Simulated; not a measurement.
VN, DFT, PBE, all-electron LAPW, scalar-relativistic, run on 1 thread of Arm Neoverse V1 on a shared host.

The structure comes from a relaxation in the same program, started in the zincblende type. Whether it is a known phase or the ground state wasn't checked. The listed cell was then made from it by scaling, straining or moving an atom.

Command: `dft run input.yaml --threads 1 --pin off --max-ram 3072MiB --backend cpu --events-out ev --progress --plain --runs-dir out`

```yaml
crystal:
  lattice:
    - [0.0, 2.2506867429, 2.2506867429]
    - [2.2506867429, 0.0, 2.2506867429]
    - [2.2506867429, 2.2506867429, 0.0]
  atoms:
    - { symbol: V, position: [0.0, 0.0, 0.0], spin: 1.5 }
    - { symbol: "N", position: [0.25, 0.25, 0.25] }
magnetization:
  spin_polarized: true
kpoints:
  mp_grid: { grid: [13, 13, 13] }
scf:
  occupations: { method: fermi_dirac, width: 0.03 }
hamiltonian:
  xc: pbe
  pseudopotentials: { kind: all_electron, lapw: { basis_error: 0.001 } }
output:
  forces: true
  stress: true
  eigenvalues: true
```

**Question.** How large is the problem that the program sets up?

**Answer.** 84 irreducible k-points, 411 plane waves at Γ, 19 bands.

**Question.** About how long does it take?

**Answer.** 120 s of wall time for 14 SCF iterations. Times on shared machines scatter by tens of per cent.

**Question.** And the same cell and mesh by PAW (frozen-core files), asked for forces, stress, eigenvalues, efg, write_density, write_potential, elf, on the same hardware?

**Answer.** 12 s.

**Question.** And the same cell and mesh by all-electron PAW (datasets made for this crystal), asked for forces, stress, eigenvalues, efg, on the same hardware?

**Answer.** 42 s.
